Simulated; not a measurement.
Structure: AlB₃Sb₄, ordered on the zincblende lattice (R3m) with 8 atoms a cell, at its r2SCAN minimum. Space group R3m (No. 160), trigonal; conventional cell a = 3.844 Å, c = 38.726 Å, 20.65 Å³ an atom. Around B lie 4 Sb at 2.28–2.33 Å; around B lie 4 Sb at 2.28–2.34 Å; around Al lie 4 Sb at 2.53–2.67 Å; around Sb lie 4 B at 2.28–2.33 Å; around Sb lie 3 B at 2.34 Å and 1 Al at 2.67 Å; around Sb lie 1 B at 2.28 Å and 3 Al at 2.53 Å.

```xyz
8
Lattice="1.9221 1.1097 12.9087 -1.9221 1.1097 12.9087 0.0000 -2.2195 12.9087" Properties=species:S:1:pos:R:3 pbc="T T T"
B     1.9221    1.1097   12.6899
B     0.0000    0.0000    9.6941
B     0.0000    0.0000   19.6003
Al    0.0000    0.0000   29.0979
Sb    0.0000    0.0000   11.9728
Sb    0.0000    0.0000   21.8789
Sb    0.0000    0.0000   31.7691
Sb    0.0000    0.0000    2.0657
```

3 runs of a plane-wave code on this cell differ in the functional (and in the settings that go with it). Levels are in eV from each run's valence top; v1 is the last filled band, c1 the first empty one.

Run A, mean stress +1.2 GPa (compression positive):
```
point     v4     v3     v2     v1    c1    c2
    Γ  -1.54  -1.13   0.00   0.00  0.09  0.38
    T  -1.49  -1.49  -0.06  -0.06  0.10  0.43
   H₂  -3.92  -3.87  -3.50  -3.37  0.74  0.88
```

Run B, mean stress -0.8 GPa (compression positive):
```
point     v4     v3     v2     v1    c1    c2
    Γ  -1.71  -1.23   0.00   0.00  0.65  0.99
    T  -1.66  -1.66  -0.05  -0.05  0.65  1.02
   H₂  -4.31  -4.19  -3.84  -3.69  1.23  1.39
```

Run C, mean stress 0.0 GPa (compression positive):
```
point     v4     v3     v2     v1    c1    c2
    Γ  -1.57  -1.14   0.00   0.00  0.27  0.60
    T  -1.52  -1.52  -0.06  -0.06  0.28  0.63
   H₂  -4.08  -4.03  -3.65  -3.54  0.94  1.10
```

Question: Match the runs to PBE, r2SCAN, HSE06.

Answer: A is PBE, B is HSE06, C is r2SCAN. In order of the gap: PBE none (overlap 0.31), r2SCAN none (overlap 0.18), HSE06 0.09 eV. The stress vanishes for r2SCAN, which relaxed the cell.

No spin polarisation and no zero-point or thermal motion; the cell was built from a prototype and may be hypothetical.

Spin-orbit coupling is left out, which matters wherever the heavy atoms make up the band edges.

The stress of a hybrid is loosely converged in these runs.

Where bands overlap, v1 and c1 are numbered by the electron count and aren't everywhere filled or empty.

Overlapping bands make a metal at that level, for which these meshes are coarse; small forces, stresses and energy differences are uncertain. A small overlap in a semilocal functional can be an artefact that a hybrid or GW lifts.

Wall times with 8 atoms in the input: PBE band structure, 26 s; r2SCAN single point, 39 s; PBE relaxation, 1.8 min; r2SCAN relaxation, 1.9 min; HSE06 single point, 3.5 min. They ran on 4 threads of Arm Neoverse V1. Launch command: `dft run input.yaml --threads 4 --pin off --max-ram 6451MiB --backend cpu --events-out ev --progress --plain --runs-dir out`. Each time covers all that its run computed. The hosts were shared, and the program was a development build.
